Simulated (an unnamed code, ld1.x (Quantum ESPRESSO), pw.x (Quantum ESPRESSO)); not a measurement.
# Fe (Z = 26): does the PAW potential hold in the solid?

```
Element                 : iron (Fe)
Generator               : ld1.x (Quantum ESPRESSO) 7.5
Type                    : PAW
Functional              : PBEsol
Relativity              : scalar-relativistic
Frozen core             : [Ne]
Valence charge          : 16
Reference configuration : 3s2 3p6 3d6.5 4s1.5 4p0
Partial waves           : 3s (bound): rcut 1.10, rcutus 1.15 bohr; 4s (bound): rcut 1.10, rcutus 1.15 bohr; 3p (bound): rcut 1.20, rcutus 1.50 bohr; 4p (bound, empty): rcut 1.20, rcutus 1.50 bohr; 3d (bound): rcut 1.05, rcutus 1.30 bohr; 3d channel at 0.2 Ry: rcut 1.05, rcutus 1.30 bohr
Local potential         : all-electron potential smoothed inside 1.25 bohr (lloc = -1)
Core correction         : Bessel-smoothed model core inside 0.70 bohr
Augmentation charge     : BESSEL, radius 0.85 bohr
```

Atomic tests: largest excitation error: -65 meV (all-electron minus pseudo) for 3s2 3p6 3d4 4s0 4p0, out of 7 test configurations; lowest eigenvalue of the overlap operator: -3.00 (s channel); it is negative, so in a basis up to 400 Ry S is not positive definite.

Crystal test: bcc Fe in pw.x 7.5, no spin, 17³ k-points, Fermi–Dirac smearing 0.01 Ry, cutoffs 135/900 Ry. The lattice is a test structure that the element need not adopt, and mesh and smearing are coarse. Spin polarisation and strong correlation are left out, which matters for this element.

pw.x input:

```
&control
  calculation='scf', prefix='x', pseudo_dir='./', outdir='./tmp', tstress=.true., disk_io='none'
/
&system
  ibrav=0, nat=1, ntyp=1, ecutwfc=135, ecutrho=900, nbnd=16,
  occupations='smearing', smearing='fd', degauss=0.01
/
&electrons
  conv_thr=1e-09, mixing_beta=0.4, electron_maxstep=70
/
ATOMIC_SPECIES
Fe 1.0 Fe.UPF
CELL_PARAMETERS angstrom
  -1.36364758 1.36364758 1.36364758
  1.36364758 -1.36364758 1.36364758
  1.36364758 1.36364758 -1.36364758
ATOMIC_POSITIONS crystal
Fe 0.0000 0.0000 0.0000
K_POINTS automatic
17 17 17 0 0 0
```

```bash
pw.x < Fe.scf.in > Fe.scf.out
```

Question: How does the run end?

Answer: Failed (cdiaghg: S matrix not positive definite). The atomic test gives a lowest overlap eigenvalue of -3.00 in the s channel. The ghost test of this file was not conclusive. Its overlap operator is not positive definite. The log shows:

```
Message from routine setup:
     using ibrav=0 with symmetry is DISCOURAGED, use correct ibrav instead
     lattice parameter (alat)  =       4.4634  a.u.
     unit-cell volume          =      68.4484 (a.u.)^3
     number of electrons       =        16.00
     number of Kohn-Sham states=           16
     kinetic-energy cutoff     =     135.0000  Ry
     charge density cutoff     =     900.0000  Ry
     scf convergence threshold =      1.0E-09
     Exchange-correlation= SLA  PW   PSX  PSC
     number of k points=   165  Fermi-Dirac smearing, width (Ry)=  0.0100
     iteration #  1     ecut=   135.00 Ry     beta= 0.40
     Error in routine cdiaghg (53):
     S matrix not positive definite
```
